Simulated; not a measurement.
**LuNi2Si2 (ThCr2Si2 type): a single-point run**

The task is a single-point run on LuNi2Si2 (ThCr2Si2 type). The structure is shown as the input types it.

Computed with an electronic-structure code (DFT PBE, spin-orbit coupling, plane waves, PAW, unless a step's input says otherwise).

3 further runs of the same task are left out: 1 for a known fault of the program, 2 that didn't finish.

## 1. The starting structure

It takes space group I4/mmm (No. 139, tetragonal). The conventional cell has a = 3.913 Å, b = 3.913 Å, c = 9.516 Å, α = 90.00°, β = 90.00°, γ = 90.00°. Lu (site symmetry 4/mmm) is surrounded by 8 Si at 3.01 Å and 8 Ni at 3.08 Å. Ni (site symmetry -4m2) is surrounded by 4 Si at 2.29 Å. Si (site symmetry 4mm) is surrounded by 4 Ni at 2.29 Å and 1 Si at 2.37 Å and 4 Lu at 3.01 Å.

Coordinates:

```xyz
5
Lattice="-1.9565 1.9565 4.7581 1.9565 -1.9565 4.7581 1.9565 1.9565 -4.7581" Properties=species:S:1:pos:R:3 pbc="T T T"
Lu    0.0000    0.0000    0.0000
Ni    0.0000    1.9565    2.3790
Ni    1.9565    0.0000    2.3790
Si    0.0000    0.0000    3.5721
Si    0.0000    0.0000    5.9440
```

## 2. Input and run

File input.yaml:

```yaml
crystal:
  lattice:
    - [-1.9565353979, 1.9565353979, 4.7580570261]
    - [1.9565353979, -1.9565353979, 4.7580570261]
    - [1.9565353979, 1.9565353979, -4.7580570261]
  atoms:
    - { symbol: Lu, position: [0.0, 0.0, 0.0] }
    - { symbol: Ni, position: [0.75, 0.25, 0.5], spin: 0.8, spin_axis: [0.0, 0.0, 1.0] }
    - { symbol: Ni, position: [0.25, 0.75, 0.5], spin: 0.8, spin_axis: [0.0, 0.0, 1.0] }
    - { symbol: Si, position: [0.3753746046, 0.3753746046, 0.0] }
    - { symbol: Si, position: [0.6246253954, 0.6246253954, 0.0] }
basis:
  ecutwfc: 420
  ecutrho_ratio: 4
kpoints:
  mp_grid: { grid: [1, 1, 1] }
hamiltonian:
  xc: pbe
scf:
  occupations: { method: gaussian, width: 0.05 }
  max_iter: 75
output:
  forces: true
  stress: true
magnetization:
  noncollinear: true
  spin_orbit: true
```

Launch:

```console
$ dft run input.yaml --threads 4 --pin off --max-ram 8192MiB --backend cpu --events-out ev --progress --plain --runs-dir out
```

**Question.** How will this run end, and is anything wrong with its input?

The run converged and reported no error, with warnings (stress scf threshold loose). It gives a largest force of 4.1 eV/Å, which is large; a structure far from rest gives such values too, whatever the setting.

Look at the input: kpoints.mp_grid.grid is [1, 1, 1]. The zone is sampled at a single point, which suits only large cells or molecules.

To check: set kpoints.mp_grid.grid to [10, 10, 10].

Of two timed runs behind this (inputs of 5 atoms), the shorter took 3.4 s of wall time and the longer 2.6 min, on 4 threads of Intel Xeon 6975P-C (Granite Rapids). The hosts were shared, so the times are rough. The program was a development build.
